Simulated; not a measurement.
`F[C](F)(F)[SnH3]` + silanol → `[SiH3][O][SnH3]` + trifluoromethane at 298.15 K and 1 bar (ligand exchange at the Sn–C bond).

Program: an electronic-structure code. Geometries: PBE0-D4/def2-TZVP. ΔE: electronic, gas phase. CCSD(T)/CBS adds triple-zeta CCSD(T) − MP2 to the extrapolated MP2 energy (def2 sets, frozen cores). This one scheme is used for every species. def2 core potentials past Kr. For Sn outer-core shells are correlated without core-valence functions, which leaves a few kJ/mol of doubt a bond.

```
           species  CCSD(T)/CBS energy (Eh)  H − E (kJ/mol)  S (J/(mol·K))
`F[C](F)(F)[SnH3]`               -553.22148           108.8          344.2
         `O[SiH3]`               -366.69042           113.5          257.8
 `[SiH3][O][SnH3]`               -581.91447           149.5          366.8
          `FC(F)F`               -338.02896            78.4          259.5
```

H − E and S are ideal-gas, rigid-rotor, harmonic terms from PBE0-D4/def2-TZVP. 1 Eh = 2625.50 kJ/mol, R = 8.31446 J/(mol·K).

**Question.** By hand: ΔE, ΔH, ΔS and ΔG.

**Answer.** ΔE = (-581.91447) + (-338.02896) − (-553.22148) − (-366.69042) = -0.03153 Eh = -82.8 kJ/mol. Δ(H − E) = 149.5 + 78.4 − 108.8 − 113.5 = 5.6, so ΔH = -77.2 kJ/mol. ΔS = 366.8 + 259.5 − 344.2 − 257.8 = 24.3 J/(mol·K). ΔG = -77.2 − 298.15 × (24.3)/1000 = -84.4 kJ/mol.

**Question.** By hand: the equilibrium constant, and the temperature at which ΔG would vanish if ΔH and ΔS stayed fixed.

**Answer.** log₁₀ K = −ΔG/(RT ln 10) = 14.8. ΔH and −TΔS have one sign here, so there is no such temperature.

ΔH outweighs TΔS. A doubt of 5 kJ/mol in ΔE shifts log₁₀ K by 0.9 here. Modes under 60 cm⁻¹, often nearly free rotors, make the harmonic entropy too high. These are equilibria of isolated gas molecules and say nothing of rates. Largest T1 diagnostic: 0.013 (customary marks: 0.02 for closed shells, 0.045 for open ones).

Wall-clock times of runs on species here (5 to 9 atoms): PBE0-D4/def2-TZVP relaxation (4 runs), 3.8 to 27 s each; PBE0-D4/def2-TZVP vibrational analysis (4 runs), 11 s to 1.8 min each. They ran on 2 to 4 threads of Arm Neoverse V1 or Arm Neoverse V2 (where recorded). Some hosts were shared with other jobs. The program was a development build.
